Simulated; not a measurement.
input.yaml

```yaml
crystal:
  lattice:
    - [2.8137017134, 0.0, 0.0]
    - [-1.4068508567, 2.4367371624, 0.0]
    - [0.0, 0.0, 9.2784211224]
  atoms:
    - { symbol: Pd, position: [1.0, 1.0, 0.0] }
    - { symbol: Pd, position: [1.0, 0.0, 0.5] }
    - { symbol: Pd, position: [0.3333333333, 0.6666666667, 0.25] }
    - { symbol: Pd, position: [0.6666666667, 0.3333333333, 0.75] }
hamiltonian:
  xc: lda
  pseudopotentials:
    kind: paw
    paw:
      Pd: "pseudopotentials/Pd.paw"
basis:
  ecutwfc: 420
  fft_grid_basis: typed
kpoints:
  mp_grid: { grid: [15, 15, 4], shift: [0, 0, 0] }
magnetization:
  spin_polarized: false
scf:
  occupations: { method: fermi_dirac, width: 0.1 }
  lower_state_search: "off"
output:
  stress: true
```

Terminal output

```
Warning: the record states the generating functional pbe (its physics header spells it `PBE`), which answers neither for hamiltonian.xc's functional nor for the lda family's — results may be inconsistent (PPs are generated against a specific XC)
Engine: dft, x86_64-unknown-linux-gnu
Pseudopotentials: kind: paw
Pseudopotential: Pd, paw, valence charge 18, recommended cutoff 420 eV (normal) 
Functional definition: SPW92
  exchange = slater_x
  correlation = pw_c
Crystal: 4 atoms, lattice volume = 63.615 Å³
Basis set: ecut = 420 eV, 1267 PW (Γ)
Bands: 41, of which v1, the nominal top of the filled ones, is band 36 counted from 1 (35 counted from 0)
Symmetry: 24 space group operations
Space group: P63/mmc (ITA 194), of the structure as read, at distance tolerance 4.0e-5 Å
k-points: 81 of 900
Non-local potential: Pd, projectors of the file, l = 0: 2, l = 1: 2, l = 2: 2, l = 3: 1
PAW form: soft (Blöchl's): semilocal exchange-correlation on the pseudo side does not see the compensation charge
PAW frozen core: Pd, regenerated for the run's functional, and the local potential with it (the file was generated under x = pbe(κ = 0.804, μ = 0.2195149727645171), c = pbe(β = 0.06672455060314922))
PAW one-centre angular grid: Pd, 590 points (default); XC on 64 Gauss nodes
Initial density: superposition of atomic densities (neutral atoms: chi_scale 0, normalization atom), corrected by the library's trained network
Initial wavefunctions: pseudopotential atomic-orbital guess
Functional: x = slater, c = lda
SCF iter   1: F=—  HF=-27377.987778 eV  |F-HF|=—  |Δ(HF+E_count)|=         —  Δρ=1.40e-2  dr2=1.05e-1  ethr=1.77e-3  ⟨swp⟩=5.3  Hψ=11742  notcnv=0
SCF iter   2: F=—  HF=-27377.965592 eV  |F-HF|=—  |Δ(HF+E_count)|=   2.22e-2  Δρ=5.62e-3  dr2=1.63e-2  ethr=1.46e-4  ⟨swp⟩=2.1  Hψ=5538  notcnv=0
SCF iter   3: F=—  HF=-27377.961348 eV  |F-HF|=—  |Δ(HF+E_count)|=   4.24e-3  Δρ=9.67e-4  dr2=4.53e-4  ethr=2.27e-5  ⟨swp⟩=2.0  Hψ=4363  notcnv=0
SCF iter   4: F=—  HF=-27377.961277 eV  |F-HF|=—  |Δ(HF+E_count)|=   7.07e-5  Δρ=1.64e-4  dr2=2.14e-5  ethr=6.29e-7  ⟨swp⟩=2.5  Hψ=5403  notcnv=0
SCF iter   5: F=—  HF=-27377.961276 eV  |F-HF|=—  |Δ(HF+E_count)|=   1.27e-6  Δρ=4.50e-5  dr2=2.75e-6  ethr=2.97e-8  ⟨swp⟩=1.9  Hψ=5339  notcnv=0
SCF iter   6: F=-27377.961276 eV  HF=-27377.961276 eV  |F-HF|=3.92e-8  |Δ(HF+E_count)|=   2.40e-7  Δρ=1.41e-5  dr2=7.24e-8  ethr=1.39e-10  ⟨swp⟩=3.0  Hψ=11597  notcnv=0
SCF 1 converged in 6 iterations: F = -27377.961276 eV  dr2 = 7.24e-8
SCF converged after 6 iterations
Free energy (F): -27377.961276 eV
Harris-Foulkes:  -27377.961276 eV  (|F-HF|=3.92e-8)
Internal energy: -27377.686085 eV  (E = F + TS)
E sigma→0 (E₀):  -27377.823680 eV
Entropy (-TS):   -0.275191 eV (-68.798 meV/atom)
Fermi energy:    17.559767 eV
--- Per-component energies (eV) ---
  E_band       = -689.090068
  E_kinetic    = 2046.016719
  E_local      = -7428.976648  (includes V_loc(G=0)·N_el)
  E_nonlocal   = 892.350818
  E_hartree    = 2984.162746
  E_xc         = -666.861036
  E_vxc        = -840.277190  (∫ρ·V_xc dr)
  E_paw        = -14490.605524  (= ΣΔE_a)
  E_vpaw       = -1326.538745  (= ΣTr[D̂ρ^β])
  E_aug_tail   = 0.000797  (compensation charges beyond the density's cutoff)
  E_ewald      = -10716.496893
  E_core_change = 2.722935  (= ΣΔE_core)
  E_smearing   = -0.275191  (= −TS)
  E_closure    = -0.000000  (closes the sum)
  Σ components = -27377.961276   (vs F -27377.961276, Δ=0.00e0)
--- Stress (GPa, compression-positive) ---
      -18.693636       0.000000       0.000000
        0.000000     -18.693636       0.000000
        0.000000       0.000000     -18.678943
  P = ⅓ Tr σ = -18.6887 GPa (-186.887 kbar)
```

Time and hardware: the run behind this (4 atoms in its input) needed 1.9 s of wall time on 2 threads of Intel Xeon 6975P-C (Granite Rapids). The host was shared, so the time is rough. The program was a development build.
